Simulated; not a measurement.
The calculation used an electronic-structure code, DFT PBE, scalar-relativistic, plane waves, PAW. Settings: cutoff 420 eV, Γ-centred meshes spaced at most about 0.3 Å⁻¹ (2π included), Gaussian smearing. No spin polarisation in the final relaxations.

These are static total energies at zero pressure.

Compare these two cells of MgS, each relaxed at this level.

A.

```
CELL_PARAMETERS angstrom
0.00000 2.61501 2.61501
2.61501 0.00000 2.61501
2.61501 2.61501 0.00000
ATOMIC_POSITIONS crystal
Mg 0.00000 0.00000 0.00000
S 0.50000 0.50000 0.50000
```

B.

```
CELL_PARAMETERS angstrom
4.04052 0.00000 0.00000
-2.02026 3.49919 0.00000
0.00000 0.00000 13.08003
ATOMIC_POSITIONS crystal
Mg 0.00000 0.00000 0.09486
Mg 0.00000 0.00000 0.59486
Mg 0.33333 0.66667 0.34395
Mg 0.66667 0.33333 0.84395
S 0.00000 0.00000 0.40573
S 0.00000 0.00000 0.90573
S 0.33333 0.66667 0.15546
S 0.66667 0.33333 0.65546
```

Question: Which is lower in energy, and by how much?

Answer: A is lower, by 10 meV/atom. A has the rock salt type, space group Fm-3m (No. 225), 17.9 Å³/atom and a gap of 2.76 eV on its mesh; B has space group P6_3mc (No. 186), 23.1 Å³/atom and a gap of 3.37 eV. Counting S atoms around Mg (those within 1.25 times the shortest such distance or 1.15 times the sum of covalent radii), A has Mg 6 and B has Mg 4. The denser one is the lower, and pressure would at first widen the difference. In A, around Mg lie 6 S at 2.62 Å; around S lie 6 Mg at 2.62 Å. In B, Mg on its first site is surrounded by 4 S at 2.46–2.47 Å; Mg on its second site is surrounded by 4 S at 2.47 Å; around S on its first site lie 4 Mg at 2.47 Å; 1 more site not described. Both come from invented guesses. The part of the Crystallography Open Database at hand lists MgS in space group No. 225; sharing a group (Fm-3m) doesn't make a cell the listed structure.

Kohn–Sham gaps at this level usually fall short of measured ones.

Cost: of two of the runs behind this (PBE cell relaxation; inputs of 2 to 8 atoms), the shorter needed 2.7 s of wall time and the longer 15 s, on one thread of Arm Neoverse V1 or Arm Neoverse V2. Launch command: `dft run input.yaml --threads 1 --pin off --max-ram 2560MiB --backend cpu --events-out ev --progress --plain --runs-dir out`. The hosts were shared, and the program was a development build.
